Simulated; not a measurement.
A crystal relaxed with r2SCAN has space group I-42m (No. 121) and a = 4.534 Å, c = 8.972 Å.

```csv
atom,site,x,y,z
Xx,4d,0.0000,0.5000,0.2500
N,8i,0.2263,0.7737,0.3649
Xx,2b,0.5000,0.5000,0.0000
In,2a,0.0000,0.0000,0.0000
```

r2SCAN gives a direct gap of 3.02 eV at Γ. The HSE06 gap is direct at Γ: 3.76 eV. Meshes: r2SCAN 8×8×8, HSE06 4×4×4. r2SCAN's ε∞ is 4.9 along x and y, 4.8 along z.

Question: Which element is Xx?
A. Al
B. Ga
C. B
D. Tl

Answer: A. Xx is Al: Al₃InN₄ as one 8-atom ordering (I-42m) on the zincblende lattice. Around Al lie 4 N at 1.91 Å; around N lie 3 Al at 1.89–1.91 Å and 1 In at 2.13 Å; around Al lie 4 N at 1.89 Å; around In lie 4 N at 2.13 Å.

Spin-unpolarised throughout. Whether this structure exists isn't addressed.

Spin-orbit coupling is left out, which matters wherever the heavy atoms make up the band edges.

The meshes of the hybrids are coarse, so their gaps aren't converged to the digits shown.

Time and hardware: 7 timed runs behind this (inputs of 8 atoms) took 10 s to 3.9 min of wall time each (median 46 s), on 2 threads of AMD EPYC 7R13 (Zen 3), plus one NVIDIA H100 GPU for 2 of the runs. The hosts were shared with other jobs. The program was a development build.
